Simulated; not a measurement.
## Re/LiF/Pt under bias

What current flows through Re/LiF/Pt, and is the curve linear and symmetric? The lower electrode is Re hcp(0001), the upper one Pt fcc(111); the barrier is LiF rock salt(111) (Li and Li faces). In the first transport cell, after relaxation, the nearest pair of electrode and barrier is Re–Li at 2.67 Å, along the normal, at the lower face and Pt–Li at 2.42 Å, along the normal, at the upper one. All share a net of side 2.77 Å, which strains the lower electrode by +0.0 %, the upper one by -1.3 % and the barrier by -3.8 %, against typed lattice constants near PBE's. The first steps treat the bulk electrodes alone.

Program: an electronic-structure code. Level of theory: PBE DFT, plane waves, PAW files, in the first sound run; inputs show where later runs differ. Results are calculated unless marked as measured.

Most raw output is cut from this account.

## Step 1: The starting structure

The structure is hexagonal, space group P6_3/mmc (No. 194). Conventional cell: a = 2.770 Å, b = 2.770 Å, c = 4.480 Å, α = 90.00°, β = 90.00°, γ = 120.00°. Nearest to Re lie 12 Re at 2.75 to 2.77 Å.

## Step 2: Layer spacing of the electrode, 2 atoms, electrode Re hcp(0001)

The electrode is held to the junction's net and relaxed along the normal; its spacing is used for the ideal lead layers.

input.yaml

```yaml
crystal:
  lattice:
    - [2.77, 0.0, 0.0]
    - [-1.385, 2.3988903685, 0.0]
    - [0.0, 0.0, 4.48]
  atoms:
    - { symbol: Re, position: [0.0, 0.0, 0.0] }
    - { symbol: Re, position: [0.3333333333, 0.6666666667, 0.5] }
kpoints:
  mp_grid: { grid: [18, 18, 7] }
scf:
  occupations: { method: fermi_dirac, width: 0.1 }
  max_iter: 150
hamiltonian:
  xc: pbe
relax:
  f_tol: 0.01
  max_steps: 40
  cell: { fix: [a, b, angles] }
```

Launch:

```console
> dft run input.yaml --threads 4 --pin off --max-ram 16384MiB --backend cpu --events-out ev --progress --plain --runs-dir out
```

Elapsed: 5 s, on 4 threads of Arm Neoverse V1, shared host; peak memory 0.37 GiB; 17 s of CPU time.

The steps of the relaxation:

```csv
step,energy less that of the first step (eV),largest force component (eV/Å),pressure (GPa),volume (Å³)
1,0.0000,0.0000,1.75,29.77
2,0.0005,0.0000,0.14,29.90
3,-0.0001,0.0000,1.17,29.82
4*,-0.0002,0.0000,1.17,29.82
```

Relaxation steps marked * repeat the geometry before them on a plane-wave basis chosen anew for their cell, so energy and pressure can jump there. Relaxation step 2 was tried and not accepted.

The run keeps the 24 symmetry operations that it works with, so distortions that break them were not tested.

```csv
"conventional cell, symmetrised",before,after,change
a (Å),2.770,2.770,+0.0 %
b (Å),2.770,2.770,+0.0 %
c (Å),4.480,4.487,+0.2 %
volume (Å³/atom),14.88,14.91,+0.2 %
```

Final coordinates:

```
Re
1.0
     2.77000    0.00000    0.00000
    -1.38500    2.39889    0.00000
     0.00000    0.00000    4.48705
Re
2
Direct
  0.00000 0.00000 0.00000
  0.33333 0.66667 0.50000
```

This step gave:

| Property | Result |
| --- | --- |
| free energy | -21736.1808 eV |
| Fermi energy | 23.63 eV |
| pressure | 1.168 GPa |

The cell grew by 0.2 % in volume.

## Step 3: The strained electrode, 3 atoms, electrode Pt fcc(111)

System of this step: Pt. The structure is trigonal, space group R-3m (No. 166). The conventional cell has a = 2.770 Å, b = 2.770 Å, c = 6.940 Å, α = 90.00°, β = 90.00°, γ = 120.00°. Pt has 12 Pt at 2.77 to 2.81 Å nearest.

input.yaml, the sections that differ from step 2:

```yaml
crystal:
  lattice:
    - [2.77, 0.0, 0.0]
    - [-1.385, 2.3988903685, 0.0]
    - [0.0, 0.0, 6.940050289]
  atoms:
    - { symbol: Pt, position: [0.0, 0.0, 0.0] }
    - { symbol: Pt, position: [0.3333333333, 0.6666666667, 0.3333333333] }
    - { symbol: Pt, position: [0.6666666667, 0.3333333333, 0.6666666667] }
kpoints:
  mp_grid: { grid: [18, 18, 5] }
# scf, hamiltonian, relax: as in step 2
```

Run time: 13 s. Hardware: 4 threads; peak memory 0.47 GiB; 49 s of CPU time.

The steps of the relaxation:

```csv
step,energy less that of the first step (eV),largest force component (eV/Å),pressure (GPa),volume (Å³)
1,0.0000,0.0000,5.08,46.12
2,-0.0006,0.0000,1.70,46.75
3,-0.0026,0.0000,3.13,46.47
4,-0.0026,0.0000,3.19,46.46
5*,-0.0027,0.0000,3.19,46.46
```

Relaxation steps marked * repeat the geometry before them on a plane-wave basis chosen anew for their cell, so energy and pressure can jump there.

Forces are held to the 36 operations that the run works with; a distortion that breaks them can't arise in this run.

```csv
"conventional cell, symmetrised",before,after,change
a (Å),2.770,2.770,+0.0 %
b (Å),2.770,2.770,+0.0 %
c (Å),6.940,6.992,+0.8 %
volume (Å³/atom),15.37,15.49,+0.8 %
```

Final coordinates:

```cif
data_structure
_symmetry_space_group_name_H-M 'P 1'
_symmetry_Int_Tables_number 1
_cell_length_a 2.7700
_cell_length_b 2.7700
_cell_length_c 6.9921
_cell_angle_alpha 90.000
_cell_angle_beta 90.000
_cell_angle_gamma 120.000
_cell_volume 46.46
loop_
_atom_site_label
_atom_site_type_symbol
_atom_site_fract_x
_atom_site_fract_y
_atom_site_fract_z
_atom_site_occupancy
Pt1 Pt 0.00000 0.00000 0.00000 1
Pt2 Pt 0.33333 0.66667 0.33333 1
Pt3 Pt 0.66667 0.33333 0.66667 1
```

Numbers from this step:

* free energy: -37569.1153 eV
* Fermi energy: 22.60 eV
* pressure: 3.186 GPa

## Step 4: Relaxation

System of this step: Re/LiF/Pt. The cell holds 17 atoms: 4 Re, 5 Li, 4 F and 4 Pt. Cell: a = 2.770 Å, b = 2.770 Å, c = 44.836 Å, α = 90.0°, β = 90.0°, γ = 120.0°. Vacuum lies along c.

The starting distances are typed guesses, too rough for a quantity that is exponential in distance. A short slab in vacuum serves: only the barrier and the layers next to it are taken over, and later cells can add or drop layers in the barrier's middle. The dipole correction removes the field that unlike faces would set up across the vacuum.

input.yaml

```yaml
crystal:
  lattice:
    - [2.77, 0.0, 0.0]
    - [-1.385, 2.3988903685, 0.0]
    - [0.0, 0.0, 44.8360488574]
  atoms:
    - { symbol: Re, position: [0.33333333, 0.66666667, 0.1784278545] }
    - { symbol: Re, position: [0.0, 0.0, 0.2283876537] }
    - { symbol: Re, position: [0.33333333, 0.66666667, 0.278347453] }
    - { symbol: Re, position: [0.0, 0.0, 0.3283072522] }
    - { symbol: Li, position: [0.0, 0.0, 0.3916491405] }
    - { symbol: F, position: [0.33333333, 0.66666667, 0.4185415597] }
    - { symbol: Li, position: [0.66666667, 0.33333333, 0.4454339789] }
    - { symbol: F, position: [0.0, 0.0, 0.4723263981] }
    - { symbol: Li, position: [0.33333333, 0.66666667, 0.4992188173] }
    - { symbol: F, position: [0.66666667, 0.33333333, 0.5261112365] }
    - { symbol: Li, position: [0.0, 0.0, 0.5530036557] }
    - { symbol: F, position: [0.33333333, 0.66666667, 0.5798960749] }
    - { symbol: Li, position: [0.66666667, 0.33333333, 0.6067884941] }
    - { symbol: Pt, position: [0.66666667, 0.33333333, 0.6667848602] }
    - { symbol: Pt, position: [0.0, 0.0, 0.718380622] }
    - { symbol: Pt, position: [0.33333333, 0.66666667, 0.7699763838] }
    - { symbol: Pt, position: [0.66666667, 0.33333333, 0.8215721455] }
kpoints:
  mp_grid: { grid: [12, 12, 1] }
scf:
  occupations: { method: fermi_dirac, width: 0.1 }
  max_iter: 150
hamiltonian:
  xc: pbe
efield:
  axis: 3
  dipole_correction: true
relax:
  f_tol: 0.04
  max_steps: 60
output:
  forces: true
```

Run time: 89 s. Hardware: 4 threads; peak memory 1.2 GiB; 5.9 min of CPU time.

This run has no spin polarisation although its electron count is odd.

Step by step:

```csv
step,energy less that of the first step (eV),largest force component (eV/Å)
1,0.0000,1.6396
2,-0.1766,2.0864
3,-0.3242,0.3127
4,-0.3466,0.0992
5,-0.3530,0.0528
6,-0.3538,0.0149
```

Forces are held to the 6 operations that the run works with; a distortion that breaks them can't arise in this run.

The atoms that moved most (Å):

```csv
atom,dx,dy,dz,length
Re1,0.000,0.000,0.389,0.389
Re3,0.000,0.000,0.358,0.358
Pt14,0.000,0.000,-0.356,0.356
Pt15,0.000,0.000,-0.287,0.287
Pt16,0.000,0.000,-0.272,0.272
Pt17,0.000,0.000,-0.247,0.247
Re2,0.000,0.000,0.246,0.246
Re4,0.000,0.000,0.233,0.233
```

This step gave:

* free energy: -97831.6706 eV
* Fermi energy: 9.481 eV

The largest force component on a free atom ends at 0.015 eV/Å. At one or more of this run's solves the program warned of density in the dipole ramp over its bound, where dipole, forces and levels can be off.

## Step 5: The voltage sweep

This step: PBE DFT, plane waves, PAW files; current against voltage, self-consistent between two reservoirs.

System of this step: Re/LiF/Pt. The cell holds 28 atoms: 11 Re, 4 Li, 3 F and 10 Pt. Its edges and angles: a = 2.770 Å, b = 2.770 Å, c = 69.542 Å, α = 90.0°, β = 90.0°, γ = 120.0°. Regions: left electrode, 11 atoms (11 Re); barrier, 7 atoms (4 Li and 3 F); right electrode, 10 atoms (10 Pt). Vacuum lies along c.

Under bias the potential drop changes the barrier, so density and potential are solved anew at each voltage between two reservoirs. The leads must hold the reservoirs as well as the screening charge.

input.yaml

```yaml
crystal:
  lattice:
    - [2.77, 0.0, 0.0]
    - [-1.385, 2.3988903685, 0.0]
    - [0.0, 0.0, 69.5423976049]
  atoms:
    - { symbol: Re, position: [0.0, 0.0, 0.1006580193] }
    - { symbol: Re, position: [0.33333333, 0.66666667, 0.1329192485] }
    - { symbol: Re, position: [0.0, 0.0, 0.1651804777] }
    - { symbol: Re, position: [0.33333333, 0.66666667, 0.1974417069] }
    - { symbol: Re, position: [0.0, 0.0, 0.2297029361] }
    - { symbol: Re, position: [0.33333333, 0.66666667, 0.2619641654] }
    - { symbol: Re, position: [0.0, 0.0, 0.2942253946] }
    - { symbol: Re, position: [0.33333333, 0.66666667, 0.3264866238] }
[... 16 atom lines left out ...]
    - { symbol: Pt, position: [0.0, 0.0, 0.7987973926] }
    - { symbol: Pt, position: [0.33333333, 0.66666667, 0.8323122553] }
    - { symbol: Pt, position: [0.66666667, 0.33333333, 0.865827118] }
    - { symbol: Pt, position: [0.0, 0.0, 0.8993419807] }
kpoints:
  mp_grid: { grid: [12, 12, 1] }
scf:
  occupations: { method: fermi_dirac, width: 0.1 }
  max_iter: 150
hamiltonian:
  xc: pbe
output:
  current_voltage:
    bias: [0.3, 2.0, -0.3, -2.0]
    kmesh: [24, 24]
    leads: [[4, 6], [23, 24]]
    electrode_ends: [10, 18]
  write_potential: true
  write_density: true
  volumetric_format: npy
  elf: true
```

Elapsed: 39 min, on 4 threads; peak memory 4.3 GiB.

This run has no spin polarisation, although Re can carry a moment.

This step gave:

| Property | Result |
| --- | --- |
| free energy | -248030.2252 eV |
| Fermi energy | 15.92 eV |
| conductance at zero bias | 4.13e9 S/m² |

Checks by voltage:

```csv
bias (V),current density (ampere/m²),current on every other mesh point (ampere),drop across the junction (V),electrons moved,electrons in bound states,"misfit, lower lead (eV)","misfit, upper lead (eV)",iterations
-2,-1.13e10,-7.19e-10,-1.996,-0.00595,3.57e-4,0.05309,0.03128,14
-0.3,-1.66e9,-1.36e-10,-0.2993,-8.63e-4,4.76e-5,0.06014,0.02979,11
0,0,0,0,0,0,0.06121,0.02944,9
0.3,1.75e9,6.38e-11,0.2996,8.51e-4,4.73e-5,0.06174,0.02959,9
2,2.66e10,1.69e-9,1.997,0.005464,3.86e-4,0.06456,0.02924,21
```

Cell area 6.645 Å^2. The current through one cell by bias:

```csv
bias (V),current through one cell (nA)
-2.00,-0.749
-0.30,-0.110
0.00,0
0.30,0.116
2.00,1.77
```

Bias 0 V. The transmission and channels, zone mean by energy, zero at the mean Fermi level:

```csv
energy (eV),transmission,"channels, left","channels, right"
-0.259,4.5e-6,1.35,1.87
-0.233,2.4e-6,1.41,1.86
-0.207,2.9e-6,1.44,1.85
-0.181,3.4e-6,1.42,1.91
-0.155,1.7e-5,1.40,1.84
-0.129,2.6e-6,1.27,1.82
-0.103,3.8e-6,1.30,1.78
-0.078,2.5e-6,1.30,1.73
-0.052,2.7e-6,1.22,1.75
-0.026,2.8e-6,1.25,1.67
0.000,2.9e-6,1.31,1.49
0.026,3.4e-6,1.30,1.38
0.052,4.5e-6,1.32,1.28
0.078,4.1e-6,1.29,1.20
0.103,1.1e-5,1.27,1.12
0.129,4.8e-6,1.28,1.09
0.155,4.9e-6,1.28,1.09
0.181,4.6e-6,1.31,1.06
0.207,7.0e-6,1.36,1.02
0.233,4.1e-6,1.32,0.901
0.259,4.3e-6,1.30,0.901
```

Bias 2 V. Transmission and channels, zone mean against energy, zero at the mean Fermi level:

```csv
energy (eV),transmission,"channels, left","channels, right"
-1.215,3.0e-6,1.66,1.87
-1.189,2.9e-6,1.48,1.86
-1.112,2.8e-6,1.46,1.81
-1.008,2.9e-6,1.31,1.55
-0.905,3.4e-6,1.33,1.12
-0.801,4.2e-6,1.34,1.04
-0.698,6.7e-6,1.25,0.891
-0.595,6.4e-6,1.34,0.734
-0.491,6.3e-6,1.42,0.620
-0.388,7.4e-6,1.39,0.682
-0.310,6.6e-6,1.43,0.641
-0.207,6.7e-6,1.45,0.641
-0.103,6.9e-6,1.45,0.641
0.000,7.0e-6,1.41,0.661
0.103,8.6e-6,1.57,0.651
0.207,1.3e-5,1.72,0.714
0.310,1.6e-5,1.61,0.766
0.388,1.6e-5,1.49,0.745
0.491,1.4e-5,1.50,0.724
0.595,1.5e-5,1.40,0.745
0.698,1.6e-5,1.39,0.745
0.801,2.3e-5,1.44,0.771
0.827,4.5e-5,1.40,0.760
0.905,2.1e-5,1.31,0.760
0.931,4.4e-5,1.24,0.760
1.008,2.8e-5,1.25,0.771
1.086,1.3e-4,1.23,0.812
1.112,4.1e-5,1.28,0.812
1.189,3.5e-5,1.30,0.802
1.215,3.3e-5,1.35,0.823
```

Bias -2 V. The transmission and channels, zone mean by energy, zero at the mean Fermi level:

```csv
energy (eV),transmission,"channels, left","channels, right"
-1.27,3.3e-6,1.43,1.68
-1.19,3.8e-6,1.40,1.68
-1.14,6.9e-6,1.38,1.80
-1.06,4.0e-6,1.22,1.85
-0.98,5.1e-6,1.27,1.81
-0.93,6.3e-6,1.31,1.87
-0.85,4.2e-6,1.30,1.81
-0.78,9.6e-6,1.33,1.76
-0.72,6.9e-6,1.32,1.72
-0.65,5.8e-6,1.30,1.64
-0.59,4.6e-6,1.25,1.76
-0.52,3.4e-6,1.32,1.78
-0.44,7.9e-6,1.26,1.61
-0.39,6.9e-6,1.31,1.61
-0.31,6.1e-6,1.28,1.58
-0.23,6.5e-6,1.24,1.59
-0.18,6.3e-6,1.24,1.57
-0.10,4.7e-6,1.20,1.62
-0.03,4.8e-6,1.15,1.65
0.00,5.1e-6,1.15,1.69
0.03,6.4e-6,1.17,1.69
0.10,5.0e-6,1.22,1.59
0.18,4.4e-6,1.18,1.51
0.23,5.2e-6,1.15,1.55
0.31,8.2e-6,1.15,1.65
0.34,1.1e-5,1.17,1.61
0.39,3.1e-6,1.13,1.68
0.44,2.3e-6,1.06,1.70
0.52,3.3e-6,1.04,1.77
0.59,2.9e-6,1.09,1.80
0.65,2.9e-6,1.18,1.83
0.72,2.8e-6,1.14,1.87
0.78,2.7e-6,1.14,1.90
0.85,2.7e-6,1.12,1.89
0.93,2.9e-6,1.11,1.74
0.98,3.5e-6,1.11,1.66
1.06,5.8e-6,1.15,1.24
1.14,6.1e-6,1.23,1.09
1.19,6.2e-6,1.19,1.08
1.27,8.5e-6,1.19,0.891
```

Table of Hartree potential energy less that at 0 V, planar mean by z:

```csv
z (Å),0.3 V (eV),2 V (eV),-0.3 V (eV),-2 V (eV)
0.0,-9.8e-4,-0.00676,2.4e-4,-7.6e-4
2.5,0.0700,0.468,-0.0706,-0.474
5.0,0.136,0.905,-0.136,-0.910
7.5,0.145,0.968,-0.145,-0.969
10.0,0.146,0.970,-0.146,-0.972
12.5,0.146,0.969,-0.146,-0.971
15.0,0.146,0.969,-0.145,-0.968
17.5,0.145,0.965,-0.145,-0.966
20.0,0.145,0.968,-0.145,-0.968
22.5,0.145,0.969,-0.145,-0.969
25.0,0.145,0.969,-0.145,-0.970
27.5,0.146,0.971,-0.146,-0.972
30.0,0.145,0.964,-0.145,-0.965
32.5,0.0971,0.653,-0.0967,-0.639
35.0,0.0144,0.102,-0.0140,-0.0870
37.5,-0.0695,-0.458,0.0697,0.470
40.0,-0.149,-0.989,0.149,0.992
42.5,-0.153,-1.02,0.153,1.02
45.0,-0.154,-1.03,0.155,1.03
47.5,-0.154,-1.03,0.155,1.03
50.0,-0.154,-1.03,0.154,1.03
52.5,-0.155,-1.03,0.154,1.03
55.0,-0.154,-1.03,0.155,1.03
57.5,-0.155,-1.03,0.155,1.03
60.0,-0.155,-1.03,0.155,1.03
62.5,-0.154,-1.03,0.154,1.03
65.0,-0.128,-0.857,0.128,0.853
67.5,-0.0589,-0.394,0.0582,0.387
```

ELF in the ca plane at fractional y = 0.000, with atoms of Re and Li and F and Pt within 0.2 Å of it. It is the smooth field of the valence electrons, not physical close to the nuclei.

Ten even steps from '0' (0.15 × 1e-1) to '9' (9.71 × 1e-1), each cell a mean:
```
76663443333476662212881000026867730000079314
46632332233356632220110221004787510122011024
23323223323323322331003553001344100355300023
33333224422333334442014775000000000477520122
22233224323322333441014664000122000366510023
35433322223335422320001342003676400133100023
66752432233366752211650000016878720000046114
74563343333463663203993000027757730000199414
```
Columns run along c (16.0 Å, from fractional 0.35 to 0.58 of the cell), rows up along a (2.8 Å). Atoms in or near the plane, at fractional coordinates: Re at (0.36, 0.00), Re at (0.42, 0.00), Li at (0.46, 0.00), F at (0.51, 0.00), Li at (0.56, 0.00).

Valence density in the ca plane at fractional y = 0.000, with atoms of Re and Li and F and Pt within 0.2 Å of it. It is the smooth field of the valence electrons, not physical close to the nuclei.

Ten steps, logarithmic in the rise over the least value, from '0' (0 e/Å³) to '9' (12 e/Å³), each cell a mean:
```
78874222223588863103773000014798410000167412
67753233333467642100321110002465310011123112
34432234433344431100001221001222100122100001
23322245543223221000002332100000001233210001
33322245533233321100001332100111000233200001
56643234333356542100111121001344200112111001
78863223333578763102652000013687410000156312
88874222223688873104884000014898510000278613
```
Columns run along c (16.0 Å, from fractional 0.35 to 0.58 of the cell), rows up along a (2.8 Å). Atoms in or near the plane, at fractional coordinates: Re at (0.36, 0.00), Re at (0.42, 0.00), Li at (0.46, 0.00), F at (0.51, 0.00), Li at (0.56, 0.00).

Electrostatic potential energy in the ca plane at fractional y = 0.000, with atoms of Re and Li and F and Pt within 0.2 Å of it. With pseudopotentials it is smooth inside the atoms' cores, unlike the true potential.

Values in eV, 5 rows by 16 columns, each cell a mean:
```
-43  -9  14  13 -30 -27  13  -6  11  16   2  -8  15  15  -6  11
 -3  10   3   7   2   4  17  13  15  14  14  14  13  15  13  17
 12  14  -5   2  13  14  18  15  15  13  13  15  12  15  15  17
-19   4   8  10  -9  -7  16   8  14  15  12   9  14  15   8  15
-48 -14  15  13 -36 -33  11 -13   9  16  -3 -15  16  14 -13   9
```
Columns run along c (16.0 Å, from fractional 0.35 to 0.58 of the cell; values clipped at the 3rd and 97th percentile), rows up along a (2.8 Å). Atoms in or near the plane, at fractional coordinates: Re at (0.36, 0.00), Re at (0.42, 0.00), Li at (0.46, 0.00), F at (0.51, 0.00), Li at (0.56, 0.00).

All 5 points reached self-consistency. On every other mesh point the currents change by up to 45 %. The leads' potential repeats within 65 meV, on the large side, so longer leads could move the currents.

[end of part 1 of 2]

[Logs are printed without paths, hosts, clocks, repeated set-up lines and the standing remarks that a program may print on its own settings, such as how far it seeks lower states.]

[Hosts, paths, dates, database ids (printed as entryN), source tags and the programs' standing remarks are cut or masked in the printed files.]
